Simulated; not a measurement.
An input:

```yaml
crystal:
  lattice:
    - [0.0, 2.5131022781, 2.5131022781]
    - [2.5131022781, 0.0, 2.5131022781]
    - [2.5131022781, 2.5131022781, 0.0]
  atoms:
    - { symbol: Ni, position: [0.125, 0.125, 0.125], spin: 0.93 }
    - { symbol: Ni, position: [0.875, 0.875, 0.875], spin: 0.93 }
hamiltonian:
  xc: r2scan
  pseudopotentials:
    kind: paw
    paw:
      Ni: "pseudopotentials/Ni.paw"
basis:
  ecutwfc: 500
  fft_grid_basis: typed
kpoints:
  mp_grid: { grid: [6, 6, 6], shift: [0, 0, 0] }
magnetization:
  spin_polarized: true
scf:
  occupations: { method: fermi_dirac, width: 0.1 }
output:
  write_density: true
  write_potential: true
  elf: true
  volumetric_format: npy
```

Terminal output

```
Engine: dft, aarch64-unknown-linux-gnu
Pseudopotentials: kind: paw
Pseudopotential: Ni, paw, valence charge 18, recommended cutoff 500 eV (meta_gga) 
Functional definition: r2SCAN
  parameter k0 = 0.174
  parameter k1 = 0.065
  parameter a1 = 4.9479
  exchange = r2scan_x(k0 = k0, k1 = k1, a1 = a1)
  correlation = r2scan_c
Crystal: 2 atoms, lattice volume = 31.744 Å³
Basis set: ecut = 500 eV, 821 PW (Γ), exchange–correlation on 108×108×108 points (64 copies of the dense FFT grid, shifted against one another)
Bands: 23, of which v1, the nominal top of the filled ones, is band 18 counted from 1 (17 counted from 0)
Symmetry: 48 space group operations
Space group: Fd-3m (ITA 227), of the structure as read, at distance tolerance 3.2e-5 Å
Magnetic group: BNS 227.128 (UNI 1630), of the structure as read, at distance tolerance 3.2e-5 Å
k-points: 16 of 216
Non-local potential: Ni, projectors of the file, l = 0: 3, l = 1: 2, l = 2: 3, l = 3: 1
PAW form: soft (Blöchl's): semilocal exchange-correlation on the pseudo side does not see the compensation charge
PAW frozen core: Ni, regenerated for the run's functional (the file was generated under x = pbe(κ = 0.804, μ = 0.2195149727645171), c = pbe(β = 0.06672455060314922))
PAW one-centre angular grid: Ni, 590 points (default); XC on 160 Gauss nodes
Initial density: superposition of atomic densities (chi_scale 0.1, normalization cell)
Starting moments: Σ|m| = 1.86 μB on 2 of 2 sites
Initial wavefunctions: pseudopotential atomic-orbital guess
Functional: x = r2scan, c = r2scan; τ floored in thin density (d = 2e-4 eV/Å³)
iter 1 solved again at ethr=5.63e-4 eV; its pass at ethr=3.10e-3 eV (dr2=2.03e-1 eV) is discarded
SCF iter   1: F=—  HF=-11685.792941 eV  |F-HF|=—  |Δ(HF+E_count)|=         —  Δρ=4.44e-2 (↑4.44e-2 ↓2.27e-2)  dr2=2.99e-1  dr2_τ=7.59e-3  dr2_m=2.62e-1  M=1.954 μB ∫|m|=2.068 μB  β_m=1.00  ethr=5.63e-4  ⟨swp⟩=4.3  Hψ=4514  notcnv=0
Mixer restart at iter 1: flushing history
eigensolver tolerance schedule calibrated: the retry pair's looser diagonalisation under-reported the residual by θ = 0.32 (0.43/decade); ethr = c·dr2/N_el runs at the constant in force after the calibration composes with the one it found (an armed cap, an earlier calibration), c = 5.3e-3
spin=Collinear: Kerker preconditioning applied to the charge; magnetization (m = ρ↑ − ρ↓) channel mixes plain (no charge-response kernel on spin).
...
SCF iter  12: F=—  HF=-11688.085147 eV  |F-HF|=—  |Δ(HF+E_count)|=   1.40e-5  Δρ=5.59e-4 (↑1.83e-4 ↓5.59e-4)  dr2=3.79e-5  dr2_τ=3.96e-7  dr2_m=3.26e-5  M=1.656 μB ∫|m|=2.007 μB  β_m=1.00  ethr=8.02e-8  ⟨swp⟩=2.1  Hψ=1333  notcnv=0  κ⁻¹=3.1e-6(r=8)
SCF iter  13: F=—  HF=-11688.085162 eV  |F-HF|=—  |Δ(HF+E_count)|=   1.49e-5  Δρ=1.63e-4 (↑6.09e-5 ↓1.63e-4)  dr2=5.19e-6  dr2_τ=2.38e-8  dr2_m=1.43e-6  M=1.656 μB ∫|m|=2.008 μB  β_m=1.00  ethr=5.60e-9  ⟨swp⟩=3.1  Hψ=1569  notcnv=0  κ⁻¹=1.3e-6(r=8)
SCF iter  14: F=—  HF=-11688.085180 eV  |F-HF|=—  |Δ(HF+E_count)|=   1.80e-5  Δρ=2.97e-5 (↑2.96e-5 ↓2.97e-5)  dr2=3.57e-7  dr2_τ=6.80e-9  dr2_m=7.79e-9  M=1.656 μB ∫|m|=2.009 μB  β_m=1.00  ethr=7.66e-10  ⟨swp⟩=3.1  Hψ=1813  notcnv=0  κ⁻¹=1.0e-6(r=8)
SCF iter  15: F=—  HF=-11688.085185 eV  |F-HF|=—  |Δ(HF+E_count)|=   5.01e-6  Δρ=1.08e-5 (↑1.08e-5 ↓9.87e-6)  dr2=5.45e-8  dr2_τ=5.62e-10  dr2_m=4.79e-10  M=1.656 μB ∫|m|=2.010 μB  β_m=1.00  ethr=5.28e-11  ⟨swp⟩=3.8  Hψ=2122  notcnv=0  κ⁻¹=3.6e-8(r=8)
SCF iter  16: F=—  HF=-11688.085185 eV  |F-HF|=—  |Δ(HF+E_count)|=   2.20e-7  Δρ=1.76e-5 (↑9.91e-6 ↓1.76e-5)  dr2=1.21e-7  dr2_τ=2.25e-10  dr2_m=5.50e-9  M=1.656 μB ∫|m|=2.010 μB  β_m=1.00  ethr=8.05e-12  ⟨swp⟩=3.0  Hψ=1684  notcnv=0  κ⁻¹=8.0e-8(r=8)
SCF iter  17: F=-11688.085185 eV  HF=-11688.085185 eV  |F-HF|=6.55e-11  |Δ(HF+E_count)|=   2.79e-7  Δρ=2.49e-6 (↑2.49e-6 ↓1.17e-6)  dr2=1.70e-9  dr2_τ=1.45e-11  dr2_m=2.11e-10  M=1.656 μB ∫|m|=2.010 μB  ethr=8.05e-12  ⟨swp⟩=2.1  Hψ=3113  notcnv=0
SCF 1 converged in 17 iterations: F = -11688.085185 eV  dr2 = 1.70e-9
this state was not tested for a lower state beside it, because the mixer in use, unlike msr1, does not test its closes by its own steps (another_mixer; see scf.mixing.algorithm and scf.lower_state_search)
SCF converged after 17 iterations
Magnetization: 1.6560 μB (18.8280 up, 17.1720 down)
Absolute magnetization: 2.0111 μB (∫|ρ↑−ρ↓|, with the PAW one-centre terms)
Spin contamination: 0.0491 ħ² per cell (⟨S²⟩ above its minimum at these occupations)
Per-site moments (μB) at R_I (Å): [(0.902967850277902, 0.8977692962465472), (0.9029678502779013, 0.8977692962465472)]
Free energy (F): -11688.085185 eV
Harris-Foulkes:  -11688.085185 eV  (|F-HF|=6.55e-11)
Internal energy: -11687.995613 eV  (E = F + TS)
E sigma→0 (E₀):  -11688.040399 eV
Entropy (-TS):   -0.089572 eV (-44.786 meV/atom)
Fermi energy:    11.153809 eV
--- Per-component energies (eV) ---
  E_band       = -871.610445
  E_kinetic    = 563.674301
  E_local      = -8801.047790  (includes V_loc(G=0)·N_el)
  E_nonlocal   = 1287.614682
  E_hartree    = 3710.887941
  E_xc         = -154.086524
  E_vxc        = -228.965494  (∫ρ·V_xc dr)
  E_paw        = -3294.238918  (= ΣΔE_a)
  E_vpaw       = -1131.882301  (= ΣTr[D̂ρ^β])
  E_aug_tail   = 0.000469  (compensation charges beyond the density's cutoff)
  E_vtau       = 17.215318  (kinetic-family band-sum trace: ∫τ·v_τ [+ j·A + Jᵃ·Aᵃ] dr)
  E_ewald      = -5000.199638
  E_core_change = -0.600137  (= ΣΔE_core)
  E_smearing   = -0.089572  (= −TS)
  E_closure    = -0.000000  (closes the sum)
  Σ components = -11688.085185   (vs F -11688.085185, Δ=0.00e0)
--- Band table (eV; the first three rows and the last of 32) ---
  k-point 0 ↑: bands = ["-96.7959", "-96.6782", "-55.7742", "-55.7742", "-55.7742", "-55.5344", "-55.5344", "-55.5344", "4.0122", "7.3755", "7.3755", "7.3755", "7.3871", "7.3871", "8.9242", "8.9242", "8.9242", "9.9732", "9.9732", "23.3888", "23.3888", "23.3888", "23.8685"]
  k-point 1 ↑: bands = ["-96.7900", "-96.6840", "-55.7804", "-55.7804", "-55.7713", "-55.5381", "-55.5283", "-55.5283", "4.5321", "7.1972", "7.1972", "7.4043", "7.6500", "7.6500", "8.7866", "8.9256", "8.9256", "9.9611", "9.9611", "18.5616", "21.6960", "21.6960", "24.7101"]
  k-point 2 ↑: bands = ["-96.7759", "-96.6981", "-55.7919", "-55.7919", "-55.7652", "-55.5459", "-55.5169", "-55.5169", "5.8863", "7.2218", "7.2218", "7.5052", "7.6878", "7.6878", "8.6408", "9.0978", "9.0978", "9.8832", "9.8832", "13.9851", "20.4584", "20.4584", "24.1409"]
  k-point 15 ↓: bands = ["-95.2543", "-95.2543", "-54.3758", "-54.3758", "-54.1977", "-54.1977", "-54.0178", "-54.0178", "7.8686", "7.8686", "8.5879", "8.5879", "9.0546", "9.0546", "9.6200", "9.6200", "11.5175", "11.5175", "12.8360", "12.8360", "14.3357", "14.3357", "23.7811"]
```

Launched by

```sh
dft run input.yaml --threads 4 --pin off --max-ram 8192MiB --backend cpu --events-out ev --progress --plain --runs-dir out
```

On 4 threads of Arm Neoverse V1 (shared host) this took about 3 s of wall time and 10 s of CPU time, with 0.37 GiB at the peak.
